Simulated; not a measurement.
Computed with DFT PBE, scalar-relativistic, plane waves, PAW. All cells share a 420 eV cutoff and Γ-centred k meshes spaced at most about 0.3 Å⁻¹ (2π included). No spin polarisation.

Each guess is relaxed in cell and atoms at zero pressure, on a coarse mesh first where it starts far from rest and then on a converged one. The steps can't lower the symmetry of the start, but it can rise. Energies are static (0 K, no zero-point motion).

This guess for SrCl₂ isn't its lowest structure:

```xyz
3
Lattice="4.9898 0.0000 0.0000 0.0000 4.9898 0.0000 0.0000 0.0000 4.1704" Properties=species:S:1:pos:R:3 pbc="T T T"
Sr    2.4949    2.4949    0.0000
Cl    2.4949    0.0000    0.0000
Cl    0.0000    2.4949    0.0000
```

Question: Where does the relaxation end?

Answer: P4/mmm at 34.6 Å³/atom → P4/mmm at 80.1 Å³/atom. Conventional cell: a = 5.594 Å, c = 7.683 Å. Sr has 4 Cl at 2.80 Å; Cl has 2 Sr at 2.80 Å.

```cif
data_structure
_symmetry_space_group_name_H-M 'P4/mmm'
_symmetry_Int_Tables_number 123
_cell_length_a 5.5937
_cell_length_b 5.5937
_cell_length_c 7.6834
_cell_angle_alpha 90.000
_cell_angle_beta 90.000
_cell_angle_gamma 90.000
_cell_volume 240.41
loop_
_atom_site_label
_atom_site_type_symbol
_atom_site_symmetry_multiplicity
_atom_site_Wyckoff_symbol
_atom_site_fract_x
_atom_site_fract_y
_atom_site_fract_z
_atom_site_occupancy
Sr1 Sr 1 c 0.50000 0.50000 0.00000 1
Cl1 Cl 2 f 0.50000 0.00000 0.00000 1
```

Question: Compare it with the lowest SrCl₂ structure at this level.

Answer: It lies 0.37 eV/atom above the lowest of the 7 forms computed, a structure that the Crystallography Open Database (COD) lists, of the fluorite type. Space group Fm-3m (No. 225), cubic, a = 7.039 Å. Sr is surrounded by 8 Cl at 3.05 Å; around Cl lie 4 Sr at 3.05 Å and 6 Cl at 3.52 Å. That form has 29.1 Å³/atom and a gap of 5.24 eV on its mesh; the guess's end has 3.93 eV. Counting Cl atoms around Sr (those within 1.25 times the shortest such distance or 1.15 times the sum of covalent radii), the guess's end has Sr 4 and the lowest form has Sr 8.

Weakly bound directions are ill-defined at this level, which has no dispersion term (P4/mmm), and this can change margins and order among such cells. Kohn–Sham gaps at this level usually fall short of measured ones. Some candidate types were left out of the draw beforehand, so a known form may be missing.
